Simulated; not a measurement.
Free-standing sheet of ZrS$_{2}$ (a trial structure of the 1T type), cell area 11.529 Å²:

```
CELL_PARAMETERS angstrom
3.64861 0.00000 0.00000
-1.82430 3.15979 0.00000
0.00000 0.00000 32.00000
ATOMIC_POSITIONS crystal
Zr 0.00000 0.00000 0.50000
S 0.33333 0.66667 0.54559
S 0.66667 0.33333 0.45441
```

Method: DFT PBE+D3(BJ), scalar-relativistic, plane waves, PAW. Settings: cutoff 420 eV, Γ-centred mesh 12×12×1 on the computed 3-atom cell, Gaussian smearing of 0.02 eV; no spin polarisation. No periodic images along c.

In an external field along +c, atoms held, its energy changes by -6.032 meV a cell at +0.2 V/Å and by -6.032 meV at −0.2 V/Å.

(1) What dipole and polarisability along c does the sheet have?

(2) What thickness does that polarisability stand for?

(3) Predict the energy change at +0.35 V/Å.

## Answers

(1) ΔE = −pF − αF²/2. The odd part gives p = −[ΔE(+F) − ΔE(−F)]/(2F) = 0.0000 e·Å a cell (none within the accuracy). The even part gives α = −[ΔE(+F) + ΔE(−F)]/F² = 0.3016 e·Å²/V.

(2) α/(ε0·A) = 0.3016 × 180.95/11.529 = 4.73 Å. For a slab of thickness t and dielectric constant ε this equals t(1 − 1/ε), so it is the thickness over which the sheet would screen the field wholly.

(3) −p·0.35 − α·0.35²/2 = -18.47 meV; the calculation gives -18.48 meV, so the response is still linear.

Wall-clock times with 3 atoms in the input: PBE+D3(BJ) single point (3 runs), 24 to 29 s each on one thread of Intel Xeon at 2.7 GHz; PBE+D3(BJ) cell relaxation, 32 s on one thread of Intel Xeon Platinum 8488C (Sapphire Rapids). Each time covers all that its run computed. The hosts were shared with other jobs. The program was a development build.
